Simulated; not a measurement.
The calculation used DFT PBE, scalar-relativistic, plane waves, PAW. Settings: cutoff 420 eV, Γ-centred meshes spaced at most about 0.3 Å⁻¹, and about 0.25 Å⁻¹ or finer for metals (2π included), Gaussian smearing. No spin polarisation.

All energies are static (0 K, no zero-point motion).

Compare these two cells of LiSi₃N₂, each relaxed at this level.

A.

Space group P-4m2 (No. 115). a = 3.482 Å, b = 3.482 Å, c = 5.643 Å, α = 90.00°, β = 90.00°, γ = 90.00°
```tsv
atom	site	symmetry	x	y	z
Li	1b	-4m2	0.5000	0.5000	0.0000
Si	2g	2mm.	0.5000	0.0000	0.5451
Si	1a	-4m2	0.0000	0.0000	0.0000
N	2g	2mm.	0.5000	0.0000	0.8677
```

B.

Space group Cmmm (No. 65). a = 5.057 Å, b = 12.887 Å, c = 2.699 Å, α = 90.00°, β = 90.00°, γ = 90.00°
```tsv
atom	site	symmetry	x	y	z
Li	2a	mmm	0.0000	0.0000	0.0000
Si	4j	m2m	0.5000	0.2296	0.5000
Si	2b	mmm	0.5000	0.0000	0.0000
N	4j	m2m	0.5000	0.0922	0.5000
```

Question: Which form is favoured at zero pressure, and by what margin per atom?

Answer: A is lower, by 260 meV/atom. A has space group P-4m2 (No. 115), 11.4 Å³/atom and no gap on its mesh; B has space group Cmmm (No. 65), 14.7 Å³/atom and no gap. The shortest distance is 1.82 Å (Si–N) in A and 1.77 Å (Si–N) in B. A holds Si–Si nets (shortest 2.51 Å); in B the shortest Si–Si distance is 2.58 Å, near bonding range too. The denser one is the lower, and pressure would at first widen the difference. In A, Li has 4 N at 1.89 Å and 4 Si at 2.46 Å; around Si on a site of symmetry 2mm lie 1 N at 1.82 Å and 4 Si at 2.51 Å; N has 3 Si at 1.82–1.89 Å and 2 Li at 1.89 Å; 1 more site not described. In B, around Li lie 2 Si at 2.53 Å, 2 Li at 2.70 Å and 8 N at 3.10 Å; around Si on a site of symmetry m2m lies 1 N at 1.77 Å; N is surrounded by 3 Si at 1.77–1.80 Å, 1 N at 2.38 Å, 2 N at 2.70 Å and 4 Li at 3.10 Å; 1 more site not described. Both come from invented guesses.

In P-4m2, Cmmm an odd number of electrons in the primitive cell allows no gap without spin; a larger cell or a magnetic state could open one. Cells relaxed within their symmetry can be saddle points.
